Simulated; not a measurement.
Molecular dynamics on a 2×2×2 supercell (16 atoms) of CdO (zincblende), relaxed with r2SCAN. Forces come from r2SCAN: a Nosé-Hoover thermostat at fixed volume, 800 K, steps of 1.5 fs. Computed, non-magnetic; the trajectory is short and the cell small, so nothing here is a converged average. The structure comes from a prototype and may be hypothetical.

```yaml
crystal:
  lattice:
    - [0.0, 5.0714355419, 5.0714355419]
    - [5.0714355419, 0.0, 5.0714355419]
    - [5.0714355419, 5.0714355419, 0.0]
  atoms:
    - { symbol: Cd, position: [0.0, 0.0, 0.0] }
    - { symbol: O, position: [0.125, 0.125, 0.125] }
    - { symbol: Cd, position: [0.0, 0.0, 0.5] }
    - { symbol: O, position: [0.125, 0.125, 0.625] }
    - { symbol: Cd, position: [0.0, 0.5, 0.0] }
    - { symbol: O, position: [0.125, 0.625, 0.125] }
    - { symbol: Cd, position: [0.0, 0.5, 0.5] }
    - { symbol: O, position: [0.125, 0.625, 0.625] }
    - { symbol: Cd, position: [0.5, 0.0, 0.0] }
    - { symbol: O, position: [0.625, 0.125, 0.125] }
    - { symbol: Cd, position: [0.5, 0.0, 0.5] }
    - { symbol: O, position: [0.625, 0.125, 0.625] }
    - { symbol: Cd, position: [0.5, 0.5, 0.0] }
    - { symbol: O, position: [0.625, 0.625, 0.125] }
    - { symbol: Cd, position: [0.5, 0.5, 0.5] }
    - { symbol: O, position: [0.625, 0.625, 0.625] }
kpoints:
  mp_grid: { grid: [2, 2, 2] }
hamiltonian:
  xc: r2scan
scf:
  occupations: { method: fermi_dirac, width: 0.069 }
md:
  ensemble: nvt_nose_hoover
  temperature: 800
  timestep: 1.5
  n_steps: 20
  initial_velocities: maxwell_boltzmann
  seed: 5776
```

Command: `dft run input.yaml --threads 4 --pin off --max-ram 3686MiB --backend cpu --events-out ev --progress --plain --runs-dir out`.

Task: How do temperature and energy develop?

Result: The temperature starts at 800 K, is lowest at step 14 (392 K, 21 fs) and ends at 533 K. The thermostat hasn't had time to restore it. The atoms start on their lattice sites with kinetic energy alone, so much of it first passes into potential energy. By the last step the atoms have moved 0.12 Å in the root mean square, the drift of the whole cell taken out, 0.19 Å at most.
```csv
step,t (fs),T (K),free energy F from step 0 (meV/atom),kinetic energy (meV/atom),largest force (eV/Å)
0,0,800,0.0,96.9,0.00
1,1.5,795,0.6,96.3,0.21
2,3,780,2.4,94.5,0.42
3,4.5,756,5.4,91.6,0.62
4,6,723,9.4,87.6,0.81
5,7.5,683,14.2,82.8,0.99
6,9,638,19.7,77.3,1.15
7,10.5,591,25.5,71.6,1.32
8,12,543,31.3,65.8,1.49
9,13.5,499,36.7,60.4,1.64
10,15,459,41.5,55.7,1.75
11,16.5,428,45.4,51.8,1.83
12,18,406,48.2,49.1,1.87
13,19.5,394,49.7,47.7,1.87
14,21,392,49.9,47.5,1.83
15,22.5,401,49.0,48.6,1.75
16,24,418,47.0,50.7,1.65
17,25.5,442,44.2,53.6,1.53
18,27,471,40.8,57.0,1.41
19,28.5,502,37.2,60.8,1.30
20,30,533,33.5,64.6,1.20
```

Positions (Å) and forces (eV/Å) at step 20:
```
Cd  -0.017   0.073   0.074    -0.516  -0.606  -0.229
O    1.301   1.218   1.277    -0.108   0.061   0.869
Cd   2.556   2.423   0.067     0.223   0.692  -0.171
O    3.716   3.826   1.303     0.332  -0.033   0.124
Cd   2.591  -0.031   2.634    -0.422  -0.157  -0.122
O    3.765   1.305   3.828     0.866  -0.121  -0.224
Cd   5.175   2.544   2.482    -1.162   0.132  -0.046
O    6.345   3.680   3.819     0.309   0.642   0.308
Cd   0.014   2.516   2.530     0.184   0.741  -0.281
O    1.247   3.800   3.939    -0.278   0.159  -0.560
Cd   2.380   5.117   2.528     0.660  -0.775   0.519
O    3.802   6.375   3.747    -0.543  -0.065  -0.366
Cd   2.563   2.514   5.028    -0.101   0.609   1.031
O    3.878   3.979   6.371    -0.058  -1.148  -0.310
Cd   5.039   5.127   4.916     0.367  -0.728   0.320
O    6.260   6.266   6.330     0.248   0.598  -0.864
```

Timing: the r2SCAN dynamics run behind this (16 atoms in its input) needed 4.5 min (wall time) on 4 threads (processor not recorded). The program was a development build.
